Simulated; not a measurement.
All numbers below come from DFT PBE, scalar-relativistic, plane waves, PAW. All cells share a 420 eV cutoff and Γ-centred k meshes spaced at most about 0.3 Å⁻¹ (about 0.25 or finer for metals, 2π included). No spin polarisation.

These are static total energies at zero pressure.

Compare these two cells of Zr3PdSe4, each relaxed at this level.

A. Space group P-6m2 (No. 187), hexagonal, a = 7.163 Å, c = 3.651 Å. Around Zr lie 6 Se at 2.72–2.85 Å; Pd is surrounded by 6 Se at 2.75 Å; Se on a site of symmetry mm2 is surrounded by 4 Zr at 2.72 Å and 2 Pd at 2.75 Å; Se on a site of symmetry -6m2 has 6 Zr at 2.85 Å.

B. Space group R-3m (No. 166), trigonal, a = 4.737 Å, c = 23.165 Å. Around Zr on a site of symmetry 3m lie 8 Se at 2.83–3.00 Å, 3 Pd at 3.28 Å and 3 Zr at 3.41 Å; Zr on a site of symmetry -3m has 8 Se at 2.75–2.85 Å and 6 Zr at 3.41 Å; Pd has 8 Se at 2.95–3.06 Å and 6 Zr at 3.28 Å; Se on its first site is surrounded by 5 Zr at 2.75–2.92 Å, 3 Pd at 2.95 Å and 6 Se at 3.36–3.52 Å; around Se on its second site lie 7 Zr at 2.85–3.00 Å, 1 Pd at 3.06 Å and 6 Se at 3.17–3.36 Å.

Question: Which form is favoured at zero pressure, and by what margin per atom?

Answer: A is lower, by 23 meV/atom. A has Zr and Pd ordered on tungsten carbide sites, space group P-6m2 (No. 187), 20.3 Å³/atom and no gap on its mesh; B has Zr and Pd ordered on caesium chloride sites, space group R-3m (No. 166), 18.8 Å³/atom and a gap of 0.09 eV. Counting Se atoms around Pd and Zr (those within 1.25 times the shortest such distance or 1.15 times the sum of covalent radii, 1.27 where that leaves under three), A has Zr 6, Pd 6 and B has Zr 8, Pd 8. The lower one is the more open, so pressure narrows the difference. Both come from invented guesses.

For metals, differences of a few meV/atom aren't resolved. Kohn–Sham gaps at this level usually fall short of measured ones. Cells relaxed within their symmetry can be saddle points.
